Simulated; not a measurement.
input.yaml

```yaml
crystal:
  lattice:
    - [1.6953679271, 0.0, 0.0]
    - [-0.8476839635, 1.4682316937, 0.0]
    - [0.0, 0.0, 6.0523248146]
  atoms:
    - { symbol: C, position: [0.3333333333, 0.6666666667, 0.25] }
    - { symbol: C, position: [0.6666666667, 0.3333333333, 0.75] }
hamiltonian:
  xc: lda
  pseudopotentials:
    kind: paw
    paw:
      C: "pseudopotentials/C.paw"
basis:
  ecutwfc: 420
  fft_grid_basis: typed
kpoints:
  mp_grid: { grid: [35, 35, 9], shift: [0, 0, 0] }
magnetization:
  spin_polarized: false
scf:
  occupations: { method: fermi_dirac, width: 0.1 }
```

Terminal output

```
Warning: the record states the generating functional pbe (its physics header spells it `PBE`), which answers neither for hamiltonian.xc's functional nor for the lda family's — results may be inconsistent (PPs are generated against a specific XC)
Engine: dft, x86_64-unknown-linux-gnu
Pseudopotentials: kind: paw
Pseudopotential: C, paw, valence charge 4, recommended cutoff 420 eV (normal) 
Functional definition: SPW92
  exchange = slater_x
  correlation = pw_c
Crystal: 2 atoms, lattice volume = 15.065 Å³
Basis set: ecut = 420 eV, 291 PW (Γ)
Bands: 8, of which v1, the nominal top of the filled ones, is band 4 counted from 1 (3 counted from 0)
Symmetry: 24 space group operations
Space group: P63/mmc (ITA 194), of the structure as read, at distance tolerance 2.5e-5 Å
k-points: 600 of 11025
Non-local potential: C, projectors of the file, l = 0: 2, l = 1: 2, l = 2: 1
PAW form: soft (Blöchl's): semilocal exchange-correlation on the pseudo side does not see the compensation charge
PAW frozen core: C, regenerated for the run's functional, and the local potential with it (the file was generated under x = pbe(κ = 0.804, μ = 0.2195149727645171), c = pbe(β = 0.06672455060314922))
PAW one-centre angular grid: C, 110 points (default); XC on 64 Gauss nodes
Initial density: superposition of atomic densities (neutral atoms: chi_scale 0, normalization atom), corrected by the library's trained network
Initial wavefunctions: pseudopotential atomic-orbital guess
Functional: x = slater, c = lda
SCF iter   1: F=—  HF=-478.100238 eV  |F-HF|=—  |Δ(HF+E_count)|=         —  Δρ=1.18e-2  dr2=1.53e-2  ethr=1.77e-3  ⟨swp⟩=4.5  Hψ=31386  notcnv=0
SCF iter   2: F=—  HF=-478.096712 eV  |F-HF|=—  |Δ(HF+E_count)|=   3.53e-3  Δρ=7.00e-3  dr2=6.23e-3  ethr=1.91e-4  ⟨swp⟩=1.0  Hψ=9600  notcnv=0
SCF iter   3: F=—  HF=-478.094420 eV  |F-HF|=—  |Δ(HF+E_count)|=   2.29e-3  Δρ=5.57e-4  dr2=7.48e-5  ethr=7.79e-5  ⟨swp⟩=2.5  Hψ=7134  notcnv=0
SCF iter   4: F=—  HF=-478.094382 eV  |F-HF|=—  |Δ(HF+E_count)|=   3.72e-5  Δρ=1.90e-4  dr2=5.42e-6  ethr=9.35e-7  ⟨swp⟩=2.3  Hψ=7041  notcnv=0
SCF iter   5: F=—  HF=-478.094380 eV  |F-HF|=—  |Δ(HF+E_count)|=   2.28e-6  Δρ=4.29e-5  dr2=2.82e-7  ethr=6.77e-8  ⟨swp⟩=2.3  Hψ=6906  notcnv=0
SCF iter   6: F=-478.094380 eV  HF=-478.094380 eV  |F-HF|=1.92e-10  |Δ(HF+E_count)|=   1.25e-7  Δρ=1.36e-6  dr2=2.84e-10  ethr=1.25e-9  ⟨swp⟩=2.0  Hψ=9610  notcnv=0
SCF 1 converged in 6 iterations: F = -478.094380 eV  dr2 = 2.84e-10
SCF converged after 6 iterations
Free energy (F): -478.094380 eV
Harris-Foulkes:  -478.094380 eV  (|F-HF|=1.92e-10)
Internal energy: -478.078472 eV  (E = F + TS)
E sigma→0 (E₀):  -478.086426 eV
Entropy (-TS):   -0.015908 eV (-7.954 meV/atom)
Fermi energy:    9.899790 eV
--- Per-component energies (eV) ---
  E_band       = 4.048613
  E_kinetic    = 174.125700
  E_local      = -210.132314  (includes V_loc(G=0)·N_el)
  E_nonlocal   = 55.713427
  E_hartree    = 56.870971
  E_xc         = -94.036363
  E_vxc        = -116.848512  (∫ρ·V_xc dr)
  E_paw        = -181.469704  (= ΣΔE_a)
  E_vpaw       = -12.551444  (= ΣTr[D̂ρ^β])
  E_aug_tail   = 0.000011  (compensation charges beyond the density's cutoff)
  E_ewald      = -279.275864
  E_core_change = 0.125665  (= ΣΔE_core)
  E_smearing   = -0.015908  (= −TS)
  E_closure    = 0.000000  (closes the sum)
  Σ components = -478.094380   (vs F -478.094380, Δ=0.00e0)
```

Cost: the run behind this (2 atoms in its input) needed 0.99 s of wall time on 2 threads (processor not recorded). The program was a development build.
